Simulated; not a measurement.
The cell is an ordered 8-atom cell of Ga₂PN on the wurtzite lattice (Pmc2_1); cell and atoms were relaxed with r2SCAN. Around N lie 4 Ga at 1.97–2.04 Å; around P lie 4 Ga at 2.30–2.35 Å; around Ga lie 2 N at 1.97–1.98 Å and 2 P at 2.30 Å; around Ga lie 2 N at 2.04 Å and 2 P at 2.34–2.35 Å.

Space group Pmc2_1 (No. 26). a = 3.513 Å, b = 6.087 Å, c = 5.757 Å, α = 90.00°, β = 90.00°, γ = 90.00°
```csv
atom,site,symmetry,x,y,z
N,2a,m..,0.0000,0.6520,0.0000
P,2b,m..,0.5000,0.1709,0.0012
Ga,2a,m..,0.0000,0.6367,0.3435
Ga,2b,m..,0.5000,0.2041,0.4053
```

4 runs of a plane-wave code on this cell differ in the functional (and in the settings that go with it). Levels are in eV from each run's valence top; v1 is the last filled band, c1 the first empty one.

Run A, mean stress 0.0 GPa (compression positive):

| point | v2 | v1 | c1 | c2 |
| --- | --- | --- | --- | --- |
| Γ | -0.25 | -0.04 | 0.55 | 1.13 |
| X | -2.87 | -2.17 | 3.04 | 3.60 |
| S | -2.08 | -1.45 | 2.13 | 2.40 |
| Y | -0.65 | -0.03 | 2.31 | 2.39 |

Run B, mean stress +3.7 GPa (compression positive):

| point | v2 | v1 | c1 | c2 |
| --- | --- | --- | --- | --- |
| Γ | -0.24 | -0.04 | 0.23 | 0.83 |
| X | -2.77 | -2.10 | 2.75 | 3.32 |
| S | -1.99 | -1.38 | 1.80 | 2.12 |
| Y | -0.62 | -0.03 | 2.00 | 2.02 |

Run C, mean stress +0.4 GPa (compression positive):

| point | v2 | v1 | c1 | c2 |
| --- | --- | --- | --- | --- |
| Γ | -0.26 | -0.05 | 1.07 | 1.70 |
| X | -2.96 | -2.20 | 3.54 | 4.16 |
| S | -2.27 | -1.46 | 2.64 | 2.96 |
| Y | -0.68 | -0.03 | 2.86 | 3.02 |

Run D, mean stress +0.2 GPa (compression positive):

| point | v2 | v1 | c1 | c2 |
| --- | --- | --- | --- | --- |
| Γ | -0.26 | -0.05 | 1.74 | 2.40 |
| X | -2.98 | -2.21 | 4.25 | 4.88 |
| S | -2.28 | -1.46 | 3.35 | 3.67 |
| Y | -0.69 | -0.03 | 3.58 | 3.73 |

Q: Match the runs to PBE, r2SCAN, HSE06, PBE0.

A: A is r2SCAN, B is PBE, C is HSE06, D is PBE0. In order of the gap: PBE 0.23, r2SCAN 0.55, HSE06 1.07, PBE0 1.74 eV.

The calculation is spin-unpolarised, and the structure need not be a phase that has been made.

The program warns that its thresholds are loose for a hybrid's stress.

The meshes of the hybrids are coarse, so their gaps aren't converged to the digits shown.

Wall time of the runs with 8 atoms in the input: PBE band structure, 17 s; r2SCAN single point, 23 s; r2SCAN relaxation, 61 s; PBE relaxation, 66 s; HSE06 single point, 3.4 min; PBE0 single point, 3.5 min. They ran on 4 threads of Arm Neoverse V1. Launch command: `dft run input.yaml --threads 4 --pin off --max-ram 6451MiB --backend cpu --events-out ev --progress --plain --runs-dir out`. This isn't a like-for-like benchmark. The hosts were shared, and the program was a development build.
